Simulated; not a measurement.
**Two states of NiF2**

```
Ni F
1.0
     4.59359    0.00000    0.00000
     0.15337    5.75086    0.00000
     0.00000    0.00000   18.65019
Ni F
2 4
Direct
  0.99441 0.14563 0.50030
  0.49822 0.64718 0.49927
  0.29727 0.36700 0.45665
  0.19409 0.86038 0.45576
  0.68717 0.93308 0.54227
  0.79247 0.42618 0.54424
```

Method: PBE, dipole correction along c; PAW, plane waves to 420 eV, 4×3×1 (shifted by 0.5, 0.5, 0 steps) mesh, fermi-dirac occupations (width 0.1 eV), atoms fixed.

State A: Ni1 up, Ni2 down (collinear spin). State B: Ni1 up, Ni2 up (collinear spin).

Question: Compare the two self-consistent states.

Answer: State A is lower by 5.2 meV an atom at zero smearing; in free energy at this smearing B lies +3.0 meV an atom from A. So small a gap isn't resolved on this mesh where a state is a metal.

| state | free energy (meV/atom) | largest moment in a small sphere (μB) | net moment (μB/cell) | gap on mesh (eV) | pressure (GPa) | largest force (eV/Å) |
| --- | --- | --- | --- | --- | --- | --- |
| A | 0.0 | 1.55 | 0.01 | 0.34 | -2.0 | 0.95 |
| B | 3.0 | 1.58 | 3.84 | 0.21 | -2.0 | 0.85 |

Origin: a slab in vacuum, so it need not be a known compound. Caveats: the exchange-correlation potential is rough where the density is thin; an odd or shifted mesh can miss the band edges, so this level's true gap may be smaller; gaps of Fe, Co and Ni magnets come out low on these datasets; stress is the mean over slab and vacuum; semilocal functionals often miss the gap of such magnets; the k mesh is coarse if the cell is a metal; the gap is not wide against the smearing.

Of two timed runs behind this (inputs of 6 atoms), the shorter took 89 s of wall time and the longer 1.7 min, on one thread (processor not recorded). The program was a development build.
